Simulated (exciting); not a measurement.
**Core excitons at the Si L₂,₃ edge of SiO2**

Aim: the Si L₂,₃ absorption edge of SiO2 with the electron–hole interaction treated explicitly, and what each term of the kernel does.

Method: X-ray absorption, core-level Bethe-Salpeter equation, exchange and statically screened direct term, Tamm-Dancoff, all-electron LAPW+lo PBEsol, in exciting sodium.

## Step 1: Starting point

The structure is trigonal, space group P3_221 (No. 154). The conventional cell has a = 4.916 Å, b = 4.916 Å, c = 5.408 Å, α = 90.00°, β = 90.00°, γ = 120.00°. Si has 4 O at 1.61 Å nearest. Nearest to O lie 2 Si at 1.61 Å. Farther neighbours and most contacts between anions are not listed.

As a file:

```
Si O
1.0
     4.91636    0.00000    0.00000
    -2.45818    4.25769    0.00000
     0.00000    0.00000    5.40840
Si O
3 6
Direct
  0.53027 0.53027 0.00000
  0.00000 0.46973 0.33333
  0.46973 0.00000 0.66667
  0.58646 0.85404 0.88109
  0.14596 0.73242 0.54775
  0.26758 0.41354 0.21442
  0.85404 0.58646 0.11891
  0.73242 0.14596 0.45225
  0.41354 0.26758 0.78558
```

Differences between curves are given as r.m.s. difference over r.m.s. height.

## Step 2: Ground state

The species files are the program's own, with muffin-tin radii set in the input.

input.xml reads:

```
<input>
  <title>SiO2</title>
  <structure speciespath="." autormt="false" epslat="1.0e-5">
    <crystal>
      <basevect>9.2905739284 0.0000000000 0.0000000000</basevect>
      <basevect>-4.6452869642 8.0458730376 0.0000000000</basevect>
      <basevect>0.0000000000 0.0000000000 10.2203947706</basevect>
    </crystal>
    <species speciesfile="Si.xml" rmt="1.708">
      <atom coord="0.5302700000 0.5302700000 0.0000000000"/>
      <atom coord="0.0000000000 0.4697300000 0.3333333333"/>
      <atom coord="0.4697300000 0.0000000000 0.6666666667"/>
    </species>
    <species speciesfile="O.xml" rmt="1.238">
      <atom coord="0.5864600000 0.8540400000 0.8810866667"/>
      <atom coord="0.1459600000 0.7324200000 0.5477533333"/>
      <atom coord="0.2675800000 0.4135400000 0.2144200000"/>
      <atom coord="0.8540400000 0.5864600000 0.1189133333"/>
      <atom coord="0.7324200000 0.1459600000 0.4522466667"/>
      <atom coord="0.4135400000 0.2675800000 0.7855800000"/>
    </species>
  </structure>
  <groundstate do="fromscratch" xctype="GGA_PBE_SOL" ngridk="3 3 3" rgkmax="6.5" gmaxvr="14" nempty="8" swidth="0.001" maxscl="100" epsengy="1e-5"/>
</input>
```

On the command line:

```bash
OMP_NUM_THREADS=1 mpirun -n 2 exciting
```

Numbers of over 12 decimals in the logs are rounded to 6 here.

What it wrote:

```text
EXCITING SODIUM started
********************************************************************************
* Ground-state run starting from atomic densities                              *
********************************************************************************
+ Starting initialization                                                      +
[... lattice and species ...]
 Spin treatment                             :    spin-unpolarised
 Number of Bravais lattice symmetries       :      24
[...]
valence-band maximum at    3      0.3333  0.3333  0.0000
     conduction-band minimum at    1      0.0000  0.0000  0.0000
+ Self-consistent loop stopped                                                 +
 STATE.OUT is written
********************************************************************************
* Groundstate module stopped                                                   *
********************************************************************************
 Total time spent (seconds)                 :       699.95
| EXCITING SODIUM stopped                                                      =
[key lines of the parts left out:]
Total energy                               :     -1319.09481190
Fermi energy                               :         0.16036542
```

It took 12 min on 2 MPI ranks of Arm Neoverse V1, shared host.

The mesh shows a gap of 5.88 eV. Core levels (Dirac, from the valence top):

| atom | level | energy (eV) |
| --- | --- | --- |
| Si | 1s1/2 | -1774.9 |
| Si | 2s1/2 | -131.7 |
| Si | 2p1/2 | -88.5 |
| Si | 2p3/2 | -87.8 |
| O | 1s1/2 | -501.8 |

## Step 3: A richer basis for the empty states

Each species file gets more local orbitals, built from u and its energy derivative at 0.15 Ha and u at 0.9 Ha.

input.xml is that of step 2.

SPECIES.xml, added lines reads:

```
<lo l="L">  <!-- L = 0, 1, 2 -->
  <wf matchingOrder="0" trialEnergy="0.1500" searchE="false"/>
  <wf matchingOrder="1" trialEnergy="0.1500" searchE="false"/>
  <wf matchingOrder="0" trialEnergy="0.9000" searchE="false"/>
</lo>
```

On the command line:

```bash
OMP_NUM_THREADS=1 mpirun -n 2 exciting
```

What it wrote:

```text
EXCITING SODIUM started
********************************************************************************
* Ground-state run starting from atomic densities                              *
********************************************************************************
+ Starting initialization                                                      +
[... lattice and species ...]
 Spin treatment                             :    spin-unpolarised
 Number of Bravais lattice symmetries       :      24
[...]
valence-band maximum at    4      0.6667  0.6667  0.0000
     conduction-band minimum at    1      0.0000  0.0000  0.0000
+ Self-consistent loop stopped                                                 +
 STATE.OUT is written
********************************************************************************
* Groundstate module stopped                                                   *
********************************************************************************
 Total time spent (seconds)                 :       754.43
| EXCITING SODIUM stopped                                                      =
[key lines of the parts left out:]
Total energy                               :     -1319.09784690
Fermi energy                               :         0.16073174
```

It took 13 min on 2 MPI ranks.

Against the first ground state the total energy moves by -9 meV an atom and the gap by 0.00 eV.

## Step 4: Screening, kernels and BSE for Si atom 1

The absorber has 4 O at 1.61 Å (tetrahedral, site symmetry 2).

input.xml, as its differences from that of step 3:

```diff
@@ -22,3 +22,19 @@
   </structure>
-  <groundstate do="fromscratch" xctype="GGA_PBE_SOL" ngridk="3 3 3" rgkmax="6.5" gmaxvr="14" nempty="8" swidth="0.001" maxscl="100" epsengy="1e-5"/>
+  <groundstate do="skip" xctype="GGA_PBE_SOL" ngridk="3 3 3" rgkmax="6.5" gmaxvr="14" nempty="8" swidth="0.001" maxscl="100" epsengy="1e-5"/>
+  <xs xstype="BSE" ngridk="3 3 2" ngridq="3 3 2" vkloff="0.097 0.273 0.493" rgkmax="6.5" nempty="42" gqmax="3" lmaxapwwf="5" lmaxemat="3" broad="0.01654" tevout="true">
+    <energywindow intv="3.002 4.642" points="446"/>
+    <screening screentype="full" nempty="70"/>
+    <BSE xas="true" xasspecies="1" xasatom="1" xasedge="L23" bsetype="singlet" nstlxas="1 38"/>
+    <qpointset>
+      <qpoint>0 0 0</qpoint>
+    </qpointset>
+    <plan>
+      <doonly task="xsgeneigvec"/>
+      <doonly task="writepmatxs"/>
+      <doonly task="scrgeneigvec"/>
+      <doonly task="scrwritepmat"/>
+      <doonly task="screen"/>
+      <doonly task="scrcoulint"/>
+    </plan>
+  </xs>
 </input>
```

input.xml for the exchange start (cutoff and plan only) reads:

```
  gqmax="2.5"
  <plan>
    <doonly task="exccoulint"/>
  </plan>
```

input.xml for the last start (plan only) reads:

```
  <plan>
    <doonly task="bse"/>
  </plan>
```

On the command line:

```bash
OMP_NUM_THREADS=1 mpirun -n 2 exciting
OMP_NUM_THREADS=1 mpirun -n 2 exciting
OMP_NUM_THREADS=2 exciting
```

What it wrote:

```text
| EXCITING SODIUM started for task xsgeneigvec ( 301)                          =
One-shot GS runs for BSE calculations
One-shot GS runs for k+qmt/2 grids
Info(xsgeneigvec): Generating eigenvectors for Q-point      1
Info(xsgeneigvec): Generation of eigenvectors finished
| EXCITING SODIUM started for task writepmatxs ( 320)                          =
Info(writepmatxs): Momentum matrix elements finished
| EXCITING SODIUM started for task scrgeneigvec ( 401)                         =
One-shot GS runs for BSE calculations
One-shot GS runs for k+qmt/2 grids
[...]
Info(setup_bse_block): Setting up RR part of hamiltonian
Info(setup_bse_block): Singlet spin state
Info(bse): Diagonalizing RR Hamiltonian (TDA)
Info(bse): Invoking Lapack routine ZHEEVR
      4104 eigen solutions found in the interval:
         i1=       1 i2=    4104
Info(bse): Writing excition energies and oscillator strengths to text file.
Info(makespectrum_dist): Making spectrum using formula for coupling with time reversed AR basis.
Info(makespectrum_dist): Using formalism for vanishing momentum transfer.
Info(writederived): Writing quantities derived from the macroscopic dielectric function.
Info(bselauncher): Spectrum finished for iqmt=  1
Info(bselauncher): All done for BSE type singlet
```

Run time: 36 min. Hardware: 2 MPI ranks.

Wall time by task: xsgeneigvec 99 s, writepmatxs 9.1 s, scrgeneigvec 1.7 min, scrwritepmat 12 s, screen 4.6 min, scrcoulint 4.9 min, exccoulint 22 min, bse 61 s.

The Si L₂,₃ spectrum of Si atom 1 (energy from the Kohn–Sham onset, core level to the lowest empty state found on the meshes used, 93.68 eV; the ground-state mesh sets it, and the shifted mesh has its lowest transition 0.75 eV above it; Im ε scaled to the maximum of the singlet run; cut below the end of the band set):

| E (eV) | isotropic | ε ⊥ c | ε ∥ c |
| --- | --- | --- | --- |
| -6.5 | 0.02 | 0.02 | 0.02 |
| -6.0 | 0.03 | 0.03 | 0.03 |
| -5.5 | 0.03 | 0.03 | 0.03 |
| -5.0 | 0.04 | 0.04 | 0.04 |
| -4.5 | 0.05 | 0.05 | 0.05 |
| -4.0 | 0.07 | 0.07 | 0.07 |
| -3.5 | 0.11 | 0.11 | 0.10 |
| -3.0 | 0.18 | 0.18 | 0.17 |
| -2.5 | 0.39 | 0.39 | 0.37 |
| -2.0 | 0.90 | 0.93 | 0.86 |
| -1.5 | 0.89 | 0.91 | 0.85 |
| -1.0 | 0.84 | 0.85 | 0.82 |
| -0.5 | 1.00 | 1.01 | 0.98 |
| 0.0 | 0.91 | 0.92 | 0.89 |
| 0.5 | 0.67 | 0.67 | 0.68 |
| 1.0 | 0.48 | 0.48 | 0.48 |
| 1.5 | 0.38 | 0.37 | 0.41 |
| 2.0 | 0.39 | 0.38 | 0.39 |
| 2.5 | 0.43 | 0.43 | 0.42 |
| 3.0 | 0.45 | 0.44 | 0.48 |
| 3.5 | 0.46 | 0.44 | 0.48 |
| 4.0 | 0.49 | 0.47 | 0.51 |
| 4.5 | 0.52 | 0.51 | 0.54 |
| 5.0 | 0.60 | 0.60 | 0.58 |
| 5.5 | 0.75 | 0.78 | 0.68 |
| 6.0 | 0.84 | 0.89 | 0.75 |
| 6.5 | 0.78 | 0.80 | 0.75 |
| 7.0 | 0.62 | 0.62 | 0.63 |
| 7.5 | 0.51 | 0.49 | 0.54 |
| 8.0 | 0.44 | 0.41 | 0.51 |
| 8.5 | 0.40 | 0.37 | 0.47 |
| 9.0 | 0.38 | 0.36 | 0.43 |
| 9.5 | 0.39 | 0.38 | 0.42 |
| 10.0 | 0.38 | 0.37 | 0.40 |
| 10.5 | 0.35 | 0.34 | 0.37 |
| 11.0 | 0.34 | 0.35 | 0.34 |
| 11.5 | 0.32 | 0.34 | 0.30 |
| 12.0 | 0.31 | 0.33 | 0.26 |
| 12.5 | 0.31 | 0.33 | 0.25 |
| 13.0 | 0.34 | 0.35 | 0.30 |
| 13.5 | 0.36 | 0.37 | 0.34 |
| 14.0 | 0.35 | 0.35 | 0.34 |
| 14.5 | 0.33 | 0.33 | 0.33 |
| 15.0 | 0.34 | 0.34 | 0.34 |
| 15.5 | 0.36 | 0.36 | 0.37 |
| 16.0 | 0.36 | 0.36 | 0.35 |
| 16.5 | 0.33 | 0.34 | 0.33 |
| 17.0 | 0.31 | 0.31 | 0.30 |

Maxima (height): -1.9 eV (0.97), -0.5 eV (1.00), 6.1 eV (0.85), 13.6 eV (0.36) and 15.6 eV (0.36).

The Hamiltonian has 4104 rows. The lowest groups of eigenvalues and the brightest ones, on the scale above (the program counts from the shifted mesh's onset, 0.75 eV higher). Core spinors bring spin-forbidden partners, so dark means forbidden by spin or by symmetry, and the shifted mesh splits states that symmetry would keep together:

| energy (eV) | states within 10 meV | relative strength |
| --- | --- | --- |
| -1.940 | 2 | 0.23 |
| -1.927 | 2 | 1.00 |
| -1.295 | 2 | 0.70 |
| -0.762 | 1 | 0.0025 |
| -0.644 | 2 | 0.084 |
| -0.624 | 1 | 0.23 |
| -0.602 | 2 | 0.23 |
| -0.219 | 2 | 0.14 |
| 0.038 | 2 | 0.19 |

## Step 5: Independent particles

input.xml, as its differences from that of step 4:

```diff
@@ -26,3 +26,3 @@
     <screening screentype="full" nempty="70"/>
-    <BSE xas="true" xasspecies="1" xasatom="1" xasedge="L23" bsetype="singlet" nstlxas="1 38"/>
+    <BSE xas="true" xasspecies="1" xasatom="1" xasedge="L23" bsetype="IP" nstlxas="1 38"/>
     <qpointset>
@@ -31,8 +31,3 @@
     <plan>
-      <doonly task="xsgeneigvec"/>
-      <doonly task="writepmatxs"/>
-      <doonly task="scrgeneigvec"/>
-      <doonly task="scrwritepmat"/>
-      <doonly task="screen"/>
-      <doonly task="scrcoulint"/>
+      <doonly task="bse"/>
     </plan>
```

On the command line:

```bash
OMP_NUM_THREADS=2 exciting
```

What it wrote:

```text
| EXCITING SODIUM started for task bse ( 445)                                  =
Info(bselauncher): Init time:    0.577624
Info(bselauncher): Setting up and diagonalizing BSE Hamiltonian.
Info(bselauncher): Using momentum transfer vectors from list :   1 to  1
Info(bselauncher): Distributing qmt-points over   1 processes.
Info(bselauncher): BSE type: IP
Info(bselauncher): Momentum transfer list index: iqmt=  1
Info(bselauncher): Momentum transfer: vqmtl=   0.000   0.000   0.000
Info(bse): Inspecting occupations...
Info(setranges_modxs): Number of non-reduced k-points:       18
[...]
highest unoccupied state:  62
  Opening gap with a scissor of:      0.000/H      0.000/eV
Info(select_transitions): Number of participating transitions:    4104
Info(bse): Selecting transitions...
Info(bse):bsegap (eV):    94.422854
Info(bse): IP requested, nothing much to do
Info(bse): Writing excition energies and oscillator strengths to text file.
Info(makespectrum_dist): Making spectrum using formula for coupling with time reversed AR basis.
Info(makespectrum_dist): Using formalism for vanishing momentum transfer.
Info(writederived): Writing quantities derived from the macroscopic dielectric function.
Info(bselauncher): Spectrum finished for iqmt=  1
Info(bselauncher): All done for BSE type IP
```

Run time: 1.5 s. Hardware: 2 threads.

Maxima (height): 6.4 eV (0.71), 9.7 eV (0.70), 11.4 eV (0.61), 13.3 eV (0.51) and 15.3 eV (0.59). Against the singlet run the r.m.s. difference is 71 %. Moving the earlier curve by +6.1 eV leaves 32 %. The highest maximum lies at 6.4 eV (0.71), against -0.5 eV (1.00).

## Step 6: Exchange alone

input.xml, as its differences from that of step 5:

```diff
@@ -26,3 +26,3 @@
     <screening screentype="full" nempty="70"/>
-    <BSE xas="true" xasspecies="1" xasatom="1" xasedge="L23" bsetype="IP" nstlxas="1 38"/>
+    <BSE xas="true" xasspecies="1" xasatom="1" xasedge="L23" bsetype="RPA" nstlxas="1 38"/>
     <qpointset>
```

On the command line:

```bash
OMP_NUM_THREADS=2 exciting
```

What it wrote:

```text
| EXCITING SODIUM started for task bse ( 445)                                  =
Info(bselauncher): Init time:    0.570563
Info(bselauncher): Setting up and diagonalizing BSE Hamiltonian.
Info(bselauncher): Using momentum transfer vectors from list :   1 to  1
Info(bselauncher): Distributing qmt-points over   1 processes.
Info(bselauncher): BSE type: RPA
Info(bselauncher): Momentum transfer list index: iqmt=  1
Info(bselauncher): Momentum transfer: vqmtl=   0.000   0.000   0.000
Info(bse): Inspecting occupations...
Info(setranges_modxs): Number of non-reduced k-points:       18
[...]
Info(setup_bse_block): Setting up RR part of hamiltonian
Info(setup_bse_block): Using RPA approximation
Info(bse): Diagonalizing RR Hamiltonian (TDA)
Info(bse): Invoking Lapack routine ZHEEVR
      4104 eigen solutions found in the interval:
         i1=       1 i2=    4104
Info(bse): Writing excition energies and oscillator strengths to text file.
Info(makespectrum_dist): Making spectrum using formula for coupling with time reversed AR basis.
Info(makespectrum_dist): Using formalism for vanishing momentum transfer.
Info(writederived): Writing quantities derived from the macroscopic dielectric function.
Info(bselauncher): Spectrum finished for iqmt=  1
Info(bselauncher): All done for BSE type RPA
```

Wall time 62 s (2 threads).

Maxima (height): 6.4 eV (0.68), 9.7 eV (0.69), 11.5 eV (0.60), 13.3 eV (0.51) and 15.3 eV (0.60). The spectrum differs from the independent-particle run by 3 % r.m.s. The highest maximum lies at 9.7 eV (0.69), against 6.4 eV (0.71).

## Step 7: Broadening

Changed against the first singlet run: half width (eV) from 0.45 to 0.11.

input.xml, as its differences from that of step 6:

```diff
@@ -23,6 +23,6 @@
   <groundstate do="skip" xctype="GGA_PBE_SOL" ngridk="3 3 3" rgkmax="6.5" gmaxvr="14" nempty="8" swidth="0.001" maxscl="100" epsengy="1e-5"/>
-  <xs xstype="BSE" ngridk="3 3 2" ngridq="3 3 2" vkloff="0.097 0.273 0.493" rgkmax="6.5" nempty="42" gqmax="3" lmaxapwwf="5" lmaxemat="3" broad="0.01654" tevout="true">
-    <energywindow intv="3.002 4.642" points="446"/>
+  <xs xstype="BSE" ngridk="3 3 2" ngridq="3 3 2" vkloff="0.097 0.273 0.493" rgkmax="6.5" nempty="42" gqmax="3" lmaxapwwf="5" lmaxemat="3" broad="0.00404" tevout="true">
+    <energywindow intv="3.002 4.642" points="1217"/>
     <screening screentype="full" nempty="70"/>
-    <BSE xas="true" xasspecies="1" xasatom="1" xasedge="L23" bsetype="RPA" nstlxas="1 38"/>
+    <BSE xas="true" xasspecies="1" xasatom="1" xasedge="L23" bsetype="singlet" nstlxas="1 38"/>
     <qpointset>
```

On the command line:

```bash
OMP_NUM_THREADS=2 exciting
```

What it wrote:

```text
| EXCITING SODIUM started for task bse ( 445)                                  =
Info(bselauncher): Init time:    0.580918
Info(bselauncher): Setting up and diagonalizing BSE Hamiltonian.
Info(bselauncher): Using momentum transfer vectors from list :   1 to  1
Info(bselauncher): Distributing qmt-points over   1 processes.
Info(bselauncher): BSE type: singlet
Info(bselauncher): Momentum transfer list index: iqmt=  1
Info(bselauncher): Momentum transfer: vqmtl=   0.000   0.000   0.000
Info(bse): Inspecting occupations...
[...]
Info(setup_bse_block): Setting up RR part of hamiltonian
Info(setup_bse_block): Singlet spin state
Info(bse): Diagonalizing RR Hamiltonian (TDA)
Info(bse): Invoking Lapack routine ZHEEVR
      4104 eigen solutions found in the interval:
         i1=       1 i2=    4104
Info(bse): Writing excition energies and oscillator strengths to text file.
Info(makespectrum_dist): Making spectrum using formula for coupling with time reversed AR basis.
Info(makespectrum_dist): Using formalism for vanishing momentum transfer.
Info(writederived): Writing quantities derived from the macroscopic dielectric function.
Info(bselauncher): Spectrum finished for iqmt=  1
Info(bselauncher): All done for BSE type singlet
```

Wall time 62 s (2 threads).

Against the singlet run the r.m.s. difference is 40 %. The highest maximum lies at -1.9 eV (2.92), against -0.5 eV (1.00). Only the width of each line changes; the area stays. A table step wider than the lines misses their tops.

| E (eV) | first run | this run |
| --- | --- | --- |
| -6.0 | 0.03 | 0.01 |
| -5.0 | 0.04 | 0.01 |
| -4.0 | 0.07 | 0.02 |
| -3.0 | 0.18 | 0.05 |
| -2.0 | 0.90 | 2.06 |
| -1.0 | 0.84 | 0.43 |
| 0.0 | 0.91 | 1.11 |
| 1.0 | 0.48 | 0.45 |
| 2.0 | 0.39 | 0.32 |
| 3.0 | 0.45 | 0.46 |
| 4.0 | 0.49 | 0.47 |
| 5.0 | 0.60 | 0.60 |
| 6.0 | 0.84 | 0.91 |
| 7.0 | 0.62 | 0.64 |
| 8.0 | 0.44 | 0.45 |
| 9.0 | 0.38 | 0.34 |
| 10.0 | 0.38 | 0.39 |
| 11.0 | 0.34 | 0.39 |
| 12.0 | 0.31 | 0.31 |
| 13.0 | 0.34 | 0.33 |
| 14.0 | 0.35 | 0.37 |
| 15.0 | 0.34 | 0.34 |
| 16.0 | 0.36 | 0.40 |
| 17.0 | 0.31 | 0.31 |

## Step 8: Ground state with other settings

In this try the input is made faulty on purpose, to show what that does.

input.xml, as its differences from that of step 7:

```diff
@@ -22,14 +22,3 @@
   </structure>
-  <groundstate do="skip" xctype="GGA_PBE_SOL" ngridk="3 3 3" rgkmax="6.5" gmaxvr="14" nempty="8" swidth="0.001" maxscl="100" epsengy="1e-5"/>
-  <xs xstype="BSE" ngridk="3 3 2" ngridq="3 3 2" vkloff="0.097 0.273 0.493" rgkmax="6.5" nempty="42" gqmax="3" lmaxapwwf="5" lmaxemat="3" broad="0.00404" tevout="true">
-    <energywindow intv="3.002 4.642" points="1217"/>
-    <screening screentype="full" nempty="70"/>
-    <BSE xas="true" xasspecies="1" xasatom="1" xasedge="L23" bsetype="singlet" nstlxas="1 38"/>
-    <qpointset>
-      <qpoint>0 0 0</qpoint>
-    </qpointset>
-    <plan>
-      <doonly task="bse"/>
-    </plan>
-  </xs>
+  <groundstate do="fromscratch" xctype="GGA_PBE_SOL" ngridk="3 3 3" rgkmax="3.5" gmaxvr="14" nempty="8" swidth="0.001" maxscl="100" epsengy="1e-5"/>
 </input>
```

SPECIES.xml, added lines is that of step 3.

On the command line:

```bash
OMP_NUM_THREADS=1 mpirun -n 2 exciting
```

What it wrote:

```text
EXCITING SODIUM started
********************************************************************************
* Ground-state run starting from atomic densities                              *
********************************************************************************
+ Starting initialization                                                      +
[... lattice and species ...]
 Spin treatment                             :    spin-unpolarised
 Number of Bravais lattice symmetries       :      24
[...]
valence-band maximum at    7      0.6667  0.0000  0.3333
     conduction-band minimum at    1      0.0000  0.0000  0.0000
+ Self-consistent loop stopped                                                 +
 STATE.OUT is written
********************************************************************************
* Groundstate module stopped                                                   *
********************************************************************************
 Total time spent (seconds)                 :        45.85
| EXCITING SODIUM stopped                                                      =
[key lines of the parts left out:]
Total energy                               :     -1316.89394831
Fermi energy                               :         0.15847847
```

Wall time 46 s (2 MPI ranks).

Against the second ground state the total energy moves by 6663 meV an atom and the gap by -0.50 eV.

[end of part 1 of 2]

[Banner, clock and machine lines of the logs are left out without a mark of their own.]

[Logs are printed without paths, hosts, clocks, repeated set-up lines and the standing remarks that a program may print on its own settings, such as how far it seeks lower states.]

[Hosts, paths, dates, database ids (printed as entryN), source tags and the programs' standing remarks are cut or masked in the printed files.]
